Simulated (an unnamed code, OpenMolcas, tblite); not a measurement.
**Computed against measured: dipole moment**

10 molecules with oxygen; the dipole moment in D, computed less measured. Shapes, held fixed at every level: PBE0-D4/def2-TZVP. No vibrational averaging. Dipoles are compared by magnitude; molecules under 1 D, whose direction can flip, are left out. Programs: unnamed code, OpenMolcas 26.06, tblite 0.8.0. Measured values: NIST CCCBDB.

Levels: A = GFN2-xTB; B = PBE-D4/def2-TZVPP; C = r2SCAN-D4/def2-TZVPP; D = B3LYP/6-31G* (Cartesian functions); E = wB97M-V/def2-TZVPP.

| molecule | measured | A | B | C | D | E |
| --- | --- | --- | --- | --- | --- | --- |
| NOF (nitrosyl fluoride) | 1.81 | -0.31 | -0.55 | -0.48 | -0.70 | -0.36 |
| SO2 (sulfur dioxide) | 1.63 | +1.37 | -0.09 | -0.05 | +0.08 | +0.17 |
| SCl2O2 (sulfuryl chloride) | 1.81 | -0.77 | -0.18 | -0.13 | -0.33 | +0.14 |
| SO2F2 (SMILES O=S(=O)(F)F) | 1.12 | -0.23 | -0.01 | +0.02 | +0.06 | +0.04 |
| C2H3ClO (acetyl chloride) | 2.72 | +0.12 | -0.05 | +0.08 | +0.05 | +0.06 |
| C3H3NO (oxazole) | 1.50 | +0.20 | +0.06 | +0.07 | +0.05 | +0.07 |
| C3H4O (cyclopropanone) | 2.67 | +0.30 | +0.10 | +0.22 | +0.06 | +0.27 |
| C2H6O (dimethyl ether) | 1.30 | +0.28 | -0.20 | -0.15 | -0.06 | -0.08 |
| C3H6O (propylene oxide) | 2.01 | +0.31 | -0.25 | -0.16 | -0.08 | -0.08 |
| C3H6O (acetone) | 2.88 | +0.56 | -0.02 | +0.09 | -0.09 | +0.11 |

Task: Sum up the errors.

Result: 
| level | kind | mean error | mean absolute error | worst case |
| --- | --- | --- | --- | --- |
| GFN2-xTB | semi-empirical | +0.183 | 0.445 | SO2 |
| PBE-D4/def2-TZVPP | GGA | -0.119 | 0.151 | NOF |
| r2SCAN-D4/def2-TZVPP | meta-GGA | -0.049 | 0.145 | NOF |
| B3LYP/6-31G* (Cartesian functions) | global hybrid | -0.096 | 0.156 | NOF |
| wB97M-V/def2-TZVPP | range-separated hybrid | +0.034 | 0.138 | NOF |

On this set wB97M-V/def2-TZVPP has the smallest mean absolute error and GFN2-xTB the largest. GFN2-xTB is too high in 7 of 10; PBE-D4/def2-TZVPP is too low in 8 of 10; wB97M-V/def2-TZVPP is too high in 7 of 10. All levels miss NOF on one side, which points to its shape or to the tabulated value. The tabulated value of NOF is in doubt (older tables, estimates, or at odds with other calculations) and kept here. Over the 9 molecules whose values aren't doubted the mean absolute errors are A 0.460; B 0.107; C 0.108; D 0.096; E 0.113. The smallest two are near a tie. The set is small.

Wall times: PBE-D4/def2-TZVPP single point in the unnamed code (10 runs, 3 to 10 atoms), 0.6 to 4.4 s each on 2 to 4 threads; r2SCAN-D4/def2-TZVPP single point in the unnamed code (10 runs, 3 to 10 atoms), 1.2 to 8.5 s each on 2 to 4 threads; wB97M-V/def2-TZVPP single point in the unnamed code (10 runs, 3 to 10 atoms), 2.1 to 19 s each on 2 to 4 threads; PBE0-D4/def2-TZVP vibrational analysis in the unnamed code (10 runs, 3 to 10 atoms), 4.9 s to 3.2 min each on 2 to 4 threads. They ran on various AMD EPYC, Arm Neoverse and Intel Xeon processors (where recorded). Some hosts were shared, so the times are rough. The unnamed code was a development build.
